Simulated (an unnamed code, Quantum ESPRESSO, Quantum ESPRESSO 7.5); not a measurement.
# Gate doping of honeycomb GaN, 1 layer

Wanted: induced charge and band edges of honeycomb GaN, 1 layer beside a charged plate.

Main program and level: Quantum ESPRESSO 7.5; plane-wave DFT, PBE, GBRV ultrasoft pseudopotentials (geometry by the unnamed code with PAW datasets; geometry under PBE).

**1. Set-up**

The cell holds 2 atoms: 1 N and 1 Ga. Cell: a = 3.210 Å, b = 3.210 Å, c = 22.000 Å, α = 90.0°, β = 90.0°, γ = 120.0°. It derives from GaN. Vacuum lies along c.

Structure file:

```
N Ga
1.0
     3.21000    0.00000    0.00000
    -1.60500    2.77994    0.00000
     0.00000    0.00000   22.00000
N Ga
1 1
Direct
  0.66667 0.33333 0.50000
  0.33333 0.66667 0.50000
```

This sheet is a model structure: its symmetry is held, and its stability is not tested here.

**2. Geometry from the unnamed code**

The geometry comes first, from a plane-wave PAW code, so that the later runs on this slab share one structure.

The input, input.yaml:

```yaml
crystal:
  lattice:
    - [3.21, 0.0, 0.0]
    - [-1.605, 2.7799415461, 0.0]
    - [0.0, 0.0, 22.0]
  atoms:
    - { symbol: "N", position: [0.6666666667, 0.3333333333, 0.5] }
    - { symbol: Ga, position: [0.3333333333, 0.6666666667, 0.5] }
kpoints:
  mp_grid: { grid: [12, 12, 1] }
hamiltonian:
  xc: pbe
scf:
  occupations: { method: fermi_dirac, width: 0.05 }
  convergence: { dr2_threshold: 1.0e-08 }
efield:
  axis: 3
  dipole_correction: true
  ramp_position: 0.97
  ramp_width: 0.04
relax:
  f_tol: 0.01
  cell: { fix: [c, alpha, beta] }
output:
  write_potential: true
  write_density: true
  volumetric_format: npy
```

Command:

```bash
$ dft run input.yaml --threads 2 --pin off --max-ram 4096MiB --backend cpu --events-out ev --progress --plain --runs-dir out
```

Numbers of over 12 decimals in the logs are rounded to 6 here.

What it wrote:

```text
Warning: relax.cell: scf.convergence.dr2_threshold = 1e-8 eV is looser than the 2e-10 eV advised for a relaxation that steers and ends on the stress (1e-10 eV for each atom of the cell: 2). What an SCF threshold leaves in a stress goes as its square root, and in the free energy as the threshold itself, and one threshold admits the most on a small cell: [figures from the program's tests cut] Set scf.convergence.dr2_threshold to 2e-10 eV or tighter. The threshold is an SCF's pass mark: one that does not reach it within its budget of iterations ends unconverged, or closes short of it on a stop that the run arms, and scf.convergence.dr2_threshold's page says what that costs each kind of run
Engine: dft, aarch64-unknown-linux-gnu
Pseudopotentials: kind: paw
Pseudopotential: N, paw, valence charge 5, recommended cutoff 420 eV (normal), N.paw
Pseudopotential: Ga, paw, valence charge 13, recommended cutoff 420 eV (normal), Ga.paw
Functional definition: PBE
  parameter kappa = 0.804
  parameter beta = 0.066725
  exchange = pbe_x(kappa = kappa, mu = beta*pi^2/3)
  correlation = pbe_c(beta = beta)
Crystal: 2 atoms, lattice volume = 196.319 Å³
Basis set: ecut = 420 eV, 3925 PW (Γ), exchange–correlation on 48×48×300 points (8 copies of the dense FFT grid, shifted against one another)
Bands: 13, of which v1, the nominal top of the filled ones, is band 9 counted from 1 (8 counted from 0)
Symmetry: 6 space group operations
k-points: 19 of 144 (time reversal used)
Non-local potential: N, projectors of the file, l = 0: 2, l = 1: 2, l = 2: 1
Non-local potential: Ga, projectors of the file, l = 0: 2, l = 1: 2, l = 2: 3, l = 3: 1
PAW form: soft (Blöchl's): semilocal exchange-correlation on the pseudo side does not see the compensation charge
PAW one-centre angular grid: N, 110 points (default); XC on 64 Gauss nodes
PAW one-centre angular grid: Ga, 590 points (default); XC on 64 Gauss nodes
Initial density: superposition of atomic densities (neutral atoms: chi_scale 0, normalization atom), corrected by the library's trained network
Initial wavefunctions: pseudopotential atomic-orbital guess
Functional: x = pbe(κ = 0.804, μ = 0.219515), c = pbe(β = 0.066725)
SCF iter   1: F=—  HF=-4167.205828 eV  |F-HF|=—  |Δ(HF+E_count)|=         —  Δρ=1.90e-3  dr2=5.92e-3  ethr=1.77e-3  p=-0.000 e·Å  D=-8.27e-7 V/Å  ΔV_dip=0.00 eV  dr2_dipole=5.44e-10  V_vac-E_F(+/−)=3.97/3.97 eV  ⟨swp⟩=6.3  Hψ=1525  notcnv=0
efield: sawtooth ramp at fractional position 0.9700 (set: `efield.ramp_position`, or a place that a band, a saddle search or an elastic batch's reference lends), width 0.0400; the density the first Hamiltonian is built on has a dipole p = -0.000 e·Å; the dipole correction subtracts the counter field D = -8.27e-7 V/Å, which shifts the + side's vacuum level by +0.00 eV against the − side's; the planar-averaged density in the ramp window peaks in size at 8.4e-6 e/Å³
preconditioner: auto → none  [insulator: Δε(μ)=2.102 eV  Ē_g=15.956 eV  σ=0.050 eV  W_gap=1.00  n_scr=12 (ndim 8)  ℏωp=11.2 eV  f_vac=0.808  D(μ)=0.00/eV (n_scr^D=0)  ε∞_Penn≈1.5]
SCF iter   2: F=—  HF=-4167.206407 eV  |F-HF|=—  |Δ(HF+E_count)|=   5.79e-4  Δρ=1.12e-3  dr2=2.41e-3  ethr=3.29e-5  p=0.000 e·Å  D=1.50e-5 V/Å  ΔV_dip=-0.00 eV  dr2_dipole=1.31e-9  V_vac-E_F(+/−)=4.14/4.14 eV  ⟨swp⟩=2.2  Hψ=618  notcnv=0
SCF iter   3: F=—  HF=-4167.206184 eV  |F-HF|=—  |Δ(HF+E_count)|=   2.22e-4  Δρ=4.23e-4  dr2=2.00e-4  ethr=1.34e-5  p=-0.000 e·Å  D=-1.51e-7 V/Å  ΔV_dip=0.00 eV  dr2_dipole=1.57e-12  V_vac-E_F(+/−)=4.12/4.12 eV  ⟨swp⟩=2.0  Hψ=362  notcnv=0
SCF iter   4: F=—  HF=-4167.206469 eV  |F-HF|=—  |Δ(HF+E_count)|=   2.85e-4  Δρ=5.09e-5  dr2=3.59e-6  ethr=1.11e-6  p=0.000 e·Å  D=6.32e-7 V/Å  ΔV_dip=-0.00 eV  dr2_dipole=5.74e-13  V_vac-E_F(+/−)=4.17/4.17 eV  ⟨swp⟩=2.0  Hψ=400  notcnv=0
SCF iter   5: F=—  HF=-4167.206457 eV  |F-HF|=—  |Δ(HF+E_count)|=   1.20e-5  Δρ=1.78e-5  dr2=3.87e-7  ethr=1.99e-8  p=0.000 e·Å  D=2.91e-9 V/Å  ΔV_dip=-0.00 eV  dr2_dipole=7.42e-13  V_vac-E_F(+/−)=4.18/4.18 eV  ⟨swp⟩=2.0  Hψ=463  notcnv=0
SCF iter   6: F=—  HF=-4167.206460 eV  |F-HF|=—  |Δ(HF+E_count)|=   2.68e-6  Δρ=4.12e-6  dr2=2.11e-8  ethr=2.15e-9  p=0.000 e·Å  D=7.50e-7 V/Å  ΔV_dip=-0.00 eV  dr2_dipole=8.54e-13  V_vac-E_F(+/−)=4.18/4.18 eV  ⟨swp⟩=2.0  Hψ=463  notcnv=0
SCF iter   7: F=-4167.206460 eV  HF=-4167.206460 eV  |F-HF|=2.89e-9  |Δ(HF+E_count)|=   7.71e-8  Δρ=1.27e-6  dr2=1.87e-9  ethr=5.56e-11  p=0.000 e·Å  D=2.09e-7 V/Å  ΔV_dip=-0.00 eV  dr2_dipole=1.78e-13  V_vac-E_F(+/−)=4.18/4.18 eV  ⟨swp⟩=8.5  Hψ=1491  notcnv=0
SCF 1 converged in 7 iterations: F = -4167.206460 eV  dr2 = 1.87e-9
  greatest PAW one-centre occupation: 0.996 electrons in one spin orbital (limit 2), on the Ga atom at site 1 (counted from 0), in its partial waves of l = 2
relax step   1: F+E_penalty+E_count = -4167.20646015 eV  Δ(F+E_penalty+E_count) = +0.000e0 eV  max|allowed force component| = 9.040e-7 eV/Å  Δτ_max = 0.0000 Å  P = +0.041 GPa  Ω = 196.319 Å³  fix = [c, alpha, beta]  reactions: c -0.000 GPa  (7 SCF iters, accepted)
Crystal: 2 atoms, lattice volume = 196.455 Å³
Initial density: handed on by an earlier stage of this run
Initial wavefunctions: those handed on with the density
iter 1 solved again at ethr=9.26e-8 eV; its pass at ethr=3.10e-3 eV (dr2=1.67e-5 eV) is discarded
SCF iter   1: F=—  HF=-4167.206482 eV  |F-HF|=—  |Δ(HF+E_count)|=         —  Δρ=8.14e-5  dr2=1.70e-5  ethr=9.26e-8  p=0.000 e·Å  D=2.09e-7 V/Å  ΔV_dip=-0.00 eV  dr2_dipole=3.25e-13  V_vac-E_F(+/−)=4.18/4.18 eV  ⟨swp⟩=2.3  Hψ=1610  notcnv=0
efield: sawtooth ramp at fractional position 0.9700 (set: `efield.ramp_position`, or a place that a band, a saddle search or an elastic batch's reference lends), width 0.0400; the density the first Hamiltonian is built on has a dipole p = 0.000 e·Å; the dipole correction subtracts the counter field D = 2.09e-7 V/Å, which shifts the + side's vacuum level by -0.00 eV against the − side's; the planar-averaged density in the ramp window peaks in size at 5.8e-6 e/Å³
preconditioner: auto → none  [insulator: Δε(μ)=2.157 eV  Ē_g=16.032 eV  σ=0.050 eV  W_gap=1.00  n_scr=12 (ndim 8)  ℏωp=11.2 eV  f_vac=0.806  D(μ)=0.00/eV (n_scr^D=0)  ε∞_Penn≈1.5]
SCF iter   2: F=—  HF=-4167.206469 eV  |F-HF|=—  |Δ(HF+E_count)|=   1.29e-5  Δρ=6.42e-5  dr2=7.55e-6  ethr=9.26e-8  p=0.000 e·Å  D=5.96e-7 V/Å  ΔV_dip=-0.00 eV  dr2_dipole=1.50e-13  V_vac-E_F(+/−)=4.18/4.18 eV  ⟨swp⟩=2.0  Hψ=418  notcnv=0
SCF iter   3: F=—  HF=-4167.206455 eV  |F-HF|=—  |Δ(HF+E_count)|=   1.40e-5  Δρ=1.08e-5  dr2=1.05e-7  ethr=4.20e-8  p=0.000 e·Å  D=4.37e-7 V/Å  ΔV_dip=-0.00 eV  dr2_dipole=3.89e-18  V_vac-E_F(+/−)=4.18/4.18 eV  ⟨swp⟩=2.1  Hψ=310  notcnv=0
SCF iter   4: F=-4167.206455 eV  HF=-4167.206455 eV  |F-HF|=8.88e-9  |Δ(HF+E_count)|=   3.78e-9  Δρ=1.95e-6  dr2=3.89e-9  ethr=5.56e-11  p=0.000 e·Å  D=4.29e-7 V/Å  ΔV_dip=-0.00 eV  dr2_dipole=1.28e-15  V_vac-E_F(+/−)=4.18/4.18 eV  ⟨swp⟩=8.7  Hψ=1533  notcnv=0
SCF 2 converged in 4 iterations: F = -4167.206455 eV  dr2 = 3.89e-9
relax step   2: F+E_penalty+E_count = -4167.20645503 eV  Δ(F+E_penalty+E_count) = +5.121e-6 eV  max|allowed force component| = 8.862e-7 eV/Å  Δτ_max = 0.0000 Å  P = +0.020 GPa  Ω = 196.455 Å³  energy of the carried Pulay correction = -4.457e-5 eV  fix = [c, alpha, beta]  reactions: c -0.000 GPa  (4 SCF iters, accepted)
Initial wavefunctions: pseudopotential atomic-orbital guess (no wavefunctions were taken with the density)
iter 1 solved again at ethr=3.44e-8 eV; its pass at ethr=3.10e-3 eV (dr2=6.19e-6 eV) is discarded
SCF iter   1: F=—  HF=-4167.206304 eV  |F-HF|=—  |Δ(HF+E_count)|=         —  Δρ=2.07e-5  dr2=2.65e-8  ethr=3.44e-8  p=0.000 e·Å  D=4.29e-7 V/Å  ΔV_dip=-0.00 eV  dr2_dipole=6.10e-21  V_vac-E_F(+/−)=4.18/4.18 eV  ⟨swp⟩=4.4  Hψ=2352  notcnv=0
efield: sawtooth ramp at fractional position 0.9700 (set: `efield.ramp_position`, or a place that a band, a saddle search or an elastic batch's reference lends), width 0.0400; the density the first Hamiltonian is built on has a dipole p = 0.000 e·Å; the dipole correction subtracts the counter field D = 4.29e-7 V/Å, which shifts the + side's vacuum level by -0.00 eV against the − side's; the planar-averaged density in the ramp window peaks in size at 5.8e-6 e/Å³
preconditioner: auto → none  [insulator: Δε(μ)=2.160 eV  Ē_g=16.003 eV  σ=0.050 eV  W_gap=1.00  n_scr=12 (ndim 8)  ℏωp=11.2 eV  f_vac=0.806  D(μ)=0.00/eV (n_scr^D=0)  ε∞_Penn≈1.5]
SCF iter   2: F=—  HF=-4167.206428 eV  |F-HF|=—  |Δ(HF+E_count)|=   1.24e-4  Δρ=1.05e-5  dr2=1.55e-8  ethr=1.47e-10  p=0.000 e·Å  D=4.29e-7 V/Å  ΔV_dip=-0.00 eV  dr2_dipole=1.35e-15  V_vac-E_F(+/−)=4.18/4.18 eV  ⟨swp⟩=3.0  Hψ=442  notcnv=0
iter 3 met the thresholds in force, and the SCF goes on: an eigenvalue changes by 115.47 meV, over its tolerance of 3.16 meV (output.eigenvalues, Limitations)
SCF iter   3: F=-4167.206501 eV  HF=-4167.206461 eV  |F-HF|=3.93e-5  |Δ(HF+E_count)|=   3.34e-5  Δρ=6.16e-6  dr2=3.36e-9  ethr=5.56e-11  p=0.000 e·Å  D=4.50e-7 V/Å  ΔV_dip=-0.00 eV  dr2_dipole=2.75e-16  V_vac-E_F(+/−)=4.18/4.18 eV  ⟨swp⟩=13.4  Hψ=1918  notcnv=0
iter 4 met the thresholds in force, and the SCF goes on: an eigenvalue changes by 63.58 meV, over its tolerance of 3.16 meV (output.eigenvalues, Limitations)
SCF iter   4: F=-4167.206501 eV  HF=-4167.206489 eV  |F-HF|=1.16e-5  |Δ(HF+E_count)|=   2.77e-5  Δρ=2.75e-6  dr2=5.05e-10  ethr=1.87e-11  p=0.000 e·Å  D=4.41e-7 V/Å  ΔV_dip=-0.00 eV  dr2_dipole=1.50e-16  V_vac-E_F(+/−)=4.18/4.18 eV  ⟨swp⟩=8.5  Hψ=1749  notcnv=0
Mixer restart at iter 4: flushing history
SCF iter   5: F=-4167.206501 eV  HF=-4167.206501 eV  |F-HF|=1.02e-9  |Δ(HF+E_count)|=   1.16e-5  Δρ=5.76e-7  dr2=3.81e-10  ethr=2.80e-12  p=0.000 e·Å  D=4.24e-7 V/Å  ΔV_dip=-0.00 eV  dr2_dipole=1.17e-15  V_vac-E_F(+/−)=4.18/4.18 eV  ⟨swp⟩=8.4  Hψ=1804  notcnv=0
SCF 3 converged in 5 iterations: F = -4167.206501 eV  dr2 = 3.81e-10
relax step   3: F+E_penalty+E_count = -4167.20650062 eV  Δ(F+E_penalty+E_count) = -4.560e-5 eV  max|allowed force component| = 8.992e-7 eV/Å  Δτ_max = 0.0000 Å  P = +0.021 GPa  Ω = 196.455 Å³  fix = [c, alpha, beta]  reactions: c -0.000 GPa  stress off target by 3.12e-2 GPa on what of the cell is left free  SCF on the basis re-selected at this cell (its energy is not comparable with the rows above)  (5 SCF iters)
basis re-selected at this cell: Δ(F+E_penalty+E_count) = -4.560e-5 eV, ΔP = +0.000 GPa vs the last step (what re-selecting the basis moved, of the pressure what is left beyond the Pulay correction that the steps carried, after the strain that the cell walked since its last selection, with what the two solves' SCF thresholds leave and, on support functions, any second-order correction that the steps lacked; it is no m [...]
WARN: The output density's exchange-correlation potential varies sharply where the density is thin. Do not read a vacuum level from v_tot or v_xc, or from such a field of the output density. On a cell that repeats whose density bears no net charge and no dipole along the vacuum's axis use v_es (v_loc + v_h of the components); under efield.dipole_correction with no amplitude use v_es + v_field, which holds any externa [...]
SCF converged after 5 iterations
an eigenvalue changed by more than its tolerance at an iteration that met the thresholds in force, so the SCF went on 2 times, its first undamped step at iteration 4: the last check found none over its tolerance
Free energy (F): -4167.206501 eV
Harris-Foulkes:  -4167.206501 eV  (|F-HF|=1.02e-9)
Internal energy: -4167.206501 eV  (E = F + TS)
E sigma→0 (E₀):  -4167.206501 eV
Fermi energy:    -2.481745 eV
Dipole field:    D = 0.000000 V/Å  (p = 0.000001 e·Å, saw-weighted, corrected)
Work function:   Φ+ = 4.1832 eV   Φ− = 4.1832 eV
Levels:          The Fermi level and band energies are counted from a zero that moves with the ramp; work functions are not
--- Per-component energies (eV) ---
  E_band       = -238.739306
  E_kinetic    = 244.538451
  E_local      = -12359.469512  (includes V_loc(G=0)·N_el)
  E_nonlocal   = 472.860822
  E_hartree    = 5984.878042
  E_xc         = -127.707140
  E_vxc        = -132.440932  (∫ρ·V_xc dr)
  E_paw        = -2118.370520  (= ΣΔE_a)
  E_vpaw       = -433.983190  (= ΣTr[D̂ρ^β])
  E_aug_tail   = -0.000033  (compensation charges beyond the density's cutoff)
  E_efield     = 0.000000  (sawtooth field / dipole correction)
  E_vefield    = -0.000002  (∫n·V_field dr)
  E_ewald      = 3736.063390
  E_smearing   = -0.000000  (= −TS)
  E_closure    = -0.000000  (closes the sum)
  Σ components = -4167.206501   (vs F -4167.206501, Δ=0.00e0)
--- Forces (eV/Å), atoms counted from 1 ---
  atom   1  N      0.00000000     0.00000000     0.00000083
  atom   2  Ga     0.00000000    -0.00000000    -0.00000096
  max |Σ_I F_I| component: 1.30e-7 eV/Å
--- Stress (GPa, compression-positive) ---
        0.031185       0.000000      -0.000000
        0.000000       0.031185       0.000000
       -0.000000       0.000000      -0.000154
  P = ⅓ Tr σ = 0.0207 GPa (0.207 kbar)
--- Band table (eV; the first three rows and the last of 19) ---
  k-point 0: bands = [... 5 lower, -16.0564, -6.1646, -3.8910, -3.8910, -1.4339, 1.1744, 1.5071, 1.9951]
  k-point 1: bands = [... 5 lower, -16.0190, -6.0549, -4.5163, -4.0326, -0.9745, 1.2695, 1.6717, 2.1504]
  k-point 2: bands = [... 5 lower, -15.9012, -5.7545, -5.7376, -4.3980, -0.1852, 1.5169, 2.1259, 2.5974]
  k-point 18: bands = [... 5 lower, -14.5242, -9.1435, -7.8400, -3.5933, 1.4786, 3.7930, 5.2829, 5.7498]
--- Relaxed structure (2 steps of the walk, 2 accepted, 1 SCFs on fresh bases) ---
  F+E_penalty+E_count = -4167.20650062 eV   max|allowed force component| = 8.992e-7 eV/Å   (the final SCF, on the basis selected at the relaxed cell)
  cell:  # Å, volume = 196.4554 Å³
    - [3.211111, 0, 0]
    - [-1.605556, 2.780904, 0]
    - [0, 0, 22.0]
  atoms:
    - { symbol: N, position: [0.666667, 0.333333, 0.500000] }
    - { symbol: Ga, position: [0.333333, 0.666667, 0.500000] }
```

It took 6.1 s on 2 threads of Arm Neoverse V2, shared host; peak memory 0.4 GiB; 12 s of CPU time.

Little changed from the start: no atom moved by 0.005 Å and no cell edge by 0.1 %.

Read from the output:

```
free energy                                                      : -4167.2065 eV
Fermi energy                                                     : -2.482 eV
gap by band count                                                : 2.159 eV
symmetry operations                                              : 6
dipole along the normal                                          : 5.11e-7 e·Å
vacuum level at the upper face over a Fermi level inside the gap : 4.183 eV
vacuum level at the lower face over a Fermi level inside the gap : 4.183 eV
```

(Part 1 of 8 ends here.)

[Logs are printed without paths, hosts, clocks, repeated set-up lines and the standing remarks that a program may print on its own settings, such as how far it seeks lower states.]

[Hosts, paths, dates, database ids (printed as entryN), source tags and the programs' standing remarks are cut or masked in the printed files.]

[Maps of the electrostatic potential energy from the unnamed code leave out the sawtooth potential of an applied field or a dipole correction, so their vacuum need not be flat; planar profiles and work functions include it.]
